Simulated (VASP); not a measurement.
# FeO: spin-polarised run without U

FeO, P-1 (no. 2), 4 atoms in the cell. PBEsol; PAW potentials Fe, O (PBE set).

Form of DFT+U: none; U: none; Moments started: antiparallel.

## Input

INCAR:
```
  PREC = Accurate
  ENCUT = 520
  EDIFF = 1E-6
  NELM = 200
  ALGO = Normal
  ISMEAR = 0
  SIGMA = 0.05
  LREAL = False
  LASPH = True
  LMAXMIX = 4
  LORBIT = 11
  LWAVE = False
  LCHARG = False
  GGA = PS
  ISPIN = 2
  MAGMOM = 4 -4 0 0
  ISIF = 2
  AMIX = 0.2
  BMIX = 1E-4
  AMIX_MAG = 0.8
  BMIX_MAG = 1E-4
```

KPOINTS:
```
k-points
0
Gamma
  8 8 4
```

POSCAR:
```
FeO
1.0
    3.0488587354      0.0000000000      0.0000000000
    1.5215942087      2.6823606015      0.0000000000
    0.1382020491      0.2344548864      5.2676308955
Fe O
2 2
Direct
    0.5000000000      0.5000000000      0.5000000000
    0.5000000000      0.5000000000      0.0000000000
    0.8362370000      0.8290670000      0.7442990000
    0.1637630000      0.1709330000      0.2557010000
```

Commands:
```
cat potpaw_PBE.64/Fe/POTCAR potpaw_PBE.64/O/POTCAR > POTCAR
mpirun -np 4 vasp_std > vasp.out
```

## Result

- Gap (eV): 0.00
- Largest site moment (muB): 3.39

The moments started antiparallel.

Limits: this is another structure than the stable one of the compound; the cell is the same for all forms and was relaxed for none; one set of starting moments was run, so another spin state or magnetic order may lie lower; functionals without U often close the gap of such magnetic crystals.

VASP 6.6.1 took 53 s on 4 cores (Intel Xeon 6975P-C (Granite Rapids)), a shared host.
